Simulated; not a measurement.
Structure search for Hf₅H₂

The calculation used an electronic-structure code, DFT PBE, scalar-relativistic, plane waves, PAW. All cells share a 420 eV cutoff and Γ-centred k meshes spaced at most about 0.3 Å⁻¹ (about 0.25 or finer for metals, 2π included). No spin polarisation.

Energies over the elements count from the elements' standard structures at the same level (H₂ as a molecule), with no fitted energy shifts.

Temperature and zero-point effects are left out. Larger cells and other orderings weren't all tried, so the list isn't exhaustive. For metals, differences of a few meV/atom aren't resolved. Spin–orbit coupling, which can matter for Hf, is left out. With hydrogen, zero-point motion can shift formation energies by some tens of meV/atom.

Invented guesses were relaxed alike, and ends that match in structure were merged. ΔE counts from the first row. Coordination counts Hf atoms around H (those within 1.25 times the shortest such distance or 1.15 times the sum of covalent radii).

| # | reached from | type and space group | atoms | Å³/atom | coordination | ΔE (meV/atom) | gap on mesh (eV) |
| --- | --- | --- | --- | --- | --- | --- | --- |
| 1 | a cell proposed by chemical analogy | P-3m1 (No. 164) | 7 | 17.0 | H 4 | 0 | 0.00 |
| 2 | a cell proposed by chemical analogy | I4/mmm (No. 139) | 7 | 16.9 | H 4 | 6 | 0.00 |
| 3 | a cell proposed by chemical analogy | P-3m1 (No. 164) | 7 | 16.8 | H 4 | 20 | 0.00 |
| 4 | a cell proposed by chemical analogy | I4/m (No. 87) | 7 | 17.0 | H 4 | 32 | 0.00 |
| 5 | a cell proposed by chemical analogy | P6_3/mmc (No. 194) | 14 | 17.0 | H 4 | 42 | 0.00 |
| 6 | a cell proposed by chemical analogy | P6_3/mmc (No. 194) | 14 | 16.5 | H 6 | 92 | 0.00 |

The first two are tied within the noise. The first: Space group P-3m1 (No. 164), trigonal, a = 3.233 Å, c = 13.167 Å. Around Hf on a site of symmetry -3m lie 2 H at 1.99 Å and 12 Hf at 3.23–3.35 Å; around Hf on a site of symmetry 3m lie 3 H at 2.03 Å and 12 Hf at 3.12–3.35 Å; around Hf on a second site of symmetry 3m lie 12 Hf at 3.12–3.23 Å and 3 H at 3.78 Å; H has 4 Hf at 1.99–2.03 Å, 6 H at 3.23 Å and 12 Hf at 3.78–3.82 Å. Its energy over the elements is −0.16 eV/atom. It lies below the elements, which doesn't yet make it stable against other compounds or structures. An observed structure of this formula, if there is one, may be missing.

```
Hf H
1.0
     3.23299    0.00000    0.00000
    -1.61650    2.79986    0.00000
     0.00000    0.00000   13.16727
Hf H
5 2
Direct
  0.00000 0.00000 0.00000
  0.66667 0.33333 0.78835
  0.33333 0.66667 0.21165
  0.66667 0.33333 0.40132
  0.33333 0.66667 0.59867
  0.00000 0.00000 0.15150
  0.00000 0.00000 0.84850
```

The second: Space group I4/mmm (No. 139), tetragonal, a = 3.187 Å, c = 23.245 Å. Hf on a site of symmetry 4mm is surrounded by 4 H at 2.10 Å, 8 Hf at 3.15–3.19 Å and 4 Hf at 3.54 Å; Hf on a site of symmetry 4/mmm has 12 Hf at 3.18–3.19 Å; around Hf on a second site of symmetry 4mm lie 12 Hf at 3.15–3.19 Å; around H lie 4 Hf at 2.10 Å and 4 H at 2.25 Å. Counting Hf atoms around H, the first and the second both have H 4. Cells relaxed within their symmetry can be saddle points.

```
CELL_PARAMETERS angstrom
-1.59367 1.59367 11.62260
1.59367 -1.59367 11.62260
1.59367 1.59367 -11.62260
ATOMIC_POSITIONS crystal
Hf 0.19141 0.19141 0.00000
Hf 0.80859 0.80859 0.00000
Hf 0.00000 0.00000 0.00000
Hf 0.40336 0.40336 0.00000
Hf 0.59664 0.59664 0.00000
H 0.75000 0.25000 0.50000
H 0.25000 0.75000 0.50000
```
